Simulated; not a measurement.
Free-standing sheet of LuAs:

```xyz
2
Lattice="4.5995 0.0000 0.0000 -2.2997 3.9832 0.0000 0.0000 0.0000 28.0000" Properties=species:S:1:pos:R:3 pbc="T T F"
Lu    0.0000    2.6555   14.0000
As    2.2997    1.3277   14.0000
```

Level of theory: DFT PBE+D3(BJ), scalar-relativistic, plane waves, PAW. Settings: cutoff 420 eV, Γ-centred mesh 9×9×1 on the computed 2-atom cell, Gaussian smearing of 0.02 eV; no spin polarisation. No periodic images along c.

Without a field its gap is 1.66 eV.

**Question.** An external electric field is applied along +c with the atoms held. How do the gap, the energy and the largest force respond?

**Answer.** 
```tsv
field (V/Å)	gap	ΔE (meV/cell)	largest force (eV/Å)
-0.20	1.65 eV	-7.4	0.076
+0.10	1.66 eV	-1.9	0.038
+0.20	1.65 eV	-7.4	0.076
+0.35	1.65 eV	-22.8	0.132
```

All gaps are read on the mesh alone; along a band path they come out up to 0.04 eV smaller.

Spin-orbit coupling is left out, which matters for the bands of heavy elements. The sheet is a generated trial structure of the honeycomb type, which may not exist. An odd k mesh misses the midpoints of the zone's edges, so a slab's gap and band edges read on it can be off.

The energies follow ΔE = −p·F − ½·α·F² with |p| = 0.000 e·Å and α = 0.371 e·Å²/V a cell (5.3 Å³ as a polarisability volume), for clamped atoms. The linear term vanishes, as it must for a sheet whose faces are alike.

Wall times with 2 atoms in the input: PBE+D3(BJ) single point (4 runs), 18 to 20 s each; PBE+D3(BJ) cell relaxation, 69 s. They ran on 2 threads of Arm Neoverse V1. Launch command: `dft run input.yaml --threads 2 --pin off --max-ram 5632MiB --backend cpu --events-out ev --progress --plain --runs-dir out`. Each time covers all that its run computed. The hosts were shared with other jobs. The program was a development build.
